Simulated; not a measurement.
Computed with DFT PBE, scalar-relativistic, plane waves, PAW. All cells share a 420 eV cutoff and Γ-centred k meshes spaced at most about 0.3 Å⁻¹ (about 0.25 or finer for metals, 2π included). Spin is collinear in cells that carry moments; the others ran without spin or lost their moments.

Temperature and zero-point effects are left out.

Two relaxed structures of Yb2Ti:

A. (no moments)

```cif
data_structure
_symmetry_space_group_name_H-M 'P-3m1'
_symmetry_Int_Tables_number 164
_cell_length_a 3.3474
_cell_length_b 3.3474
_cell_length_c 8.1152
_cell_angle_alpha 90.000
_cell_angle_beta 90.000
_cell_angle_gamma 120.000
_cell_volume 78.75
loop_
_atom_site_label
_atom_site_type_symbol
_atom_site_symmetry_multiplicity
_atom_site_Wyckoff_symbol
_atom_site_fract_x
_atom_site_fract_y
_atom_site_fract_z
_atom_site_occupancy
Yb1 Yb 2 d 0.66667 0.33333 0.69269 1
Ti1 Ti 1 a 0.00000 0.00000 0.00000 1
```

B. (parallel moments up to 0.5 μB)

```cif
data_structure
_symmetry_space_group_name_H-M 'I4/mcm'
_symmetry_Int_Tables_number 140
_cell_length_a 7.9240
_cell_length_b 7.9240
_cell_length_c 5.4813
_cell_angle_alpha 90.000
_cell_angle_beta 90.000
_cell_angle_gamma 90.000
_cell_volume 344.17
loop_
_atom_site_label
_atom_site_type_symbol
_atom_site_symmetry_multiplicity
_atom_site_Wyckoff_symbol
_atom_site_fract_x
_atom_site_fract_y
_atom_site_fract_z
_atom_site_occupancy
Yb1 Yb 8 h 0.83947 0.66053 0.00000 1
Ti1 Ti 4 a 0.00000 0.00000 0.25000 1
```

Task: Which form is favoured at zero pressure, and by what margin per atom?

Result: A is lower, by 11 meV/atom. A has Yb and Ti ordered on fcc sites, space group P-3m1 (No. 164), 26.2 Å³/atom and no gap on its mesh; B has space group I4/mcm (No. 140), 28.7 Å³/atom and no gap. Counting all near atoms (those within 1.25 times the shortest distance at each site; a plus sign parts nearer from farther groups), A has Yb 12, Ti 12 and B has Yb 11, Ti 2+8. Their magnetic states differ too. The denser one is the lower, and pressure would at first widen the difference. Even the lower one lies +0.30 eV/atom against the reference forms of the elements (uncorrected), so neither is stable at this level. Both come from invented guesses.

For metals, differences of a few meV/atom aren't resolved. The 4f shell of Yb is treated without a Hubbard U. Another magnetic order may lie lower. Cells relaxed within their symmetry can be saddle points.
